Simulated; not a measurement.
# Two states of SrVSiH

```
CELL_PARAMETERS angstrom
2.07159 3.58810 0.00000
-2.07159 3.58810 0.00000
0.00000 0.00000 9.89771
ATOMIC_POSITIONS crystal
Sr 0.00000 0.00000 0.00000
Sr 0.00000 0.00000 0.50000
V 0.66670 0.66660 0.27470
V 0.66670 0.66660 0.77470
H 0.66670 0.66660 0.45155
H 0.66670 0.66660 0.95155
Si 0.33330 0.33340 0.22220
Si 0.33330 0.33340 0.72220
```

Method: PBE, with U_eff = 4.31 eV on V d (all-electron-ortho-atomic projectors); PAW, plane waves to 420 eV, 5×5×2 (shifted by 0, 0, 0.5 steps) mesh, fermi-dirac occupations (width 0.1 eV), atoms fixed.

State A: V3 up, V4 down (collinear spin). State B: V3 up, V4 up (collinear spin).

**Question.** Compare the two self-consistent states.

**Answer.** State B is lower by 6.5 meV an atom at zero smearing; in free energy at this smearing B lies -5.7 meV an atom from A. So small a gap isn't resolved on this mesh where a state is a metal.

| state | free energy (meV/atom) | largest moment in a small sphere (μB) | net moment (μB/cell) | gap on mesh (eV) | pressure (GPa) | largest force (eV/Å) |
| --- | --- | --- | --- | --- | --- | --- |
| A | 5.7 | 1.65 | 0.00 | 0.25 | 8.3 | 0.72 |
| B | 0.0 | 1.65 | 4.15 | 0.17 | 8.1 | 0.80 |

Origin: a known structure type with other elements, at an estimated volume, so it need not be a known compound. Caveats: the state breaks the symmetry of the cell; the k mesh is coarse if the cell is a metal; the gap is not wide against the smearing.

Two timed runs behind this (inputs of 8 atoms) needed 3.8 min of wall time each, on one thread (processor not recorded). The program was a development build.
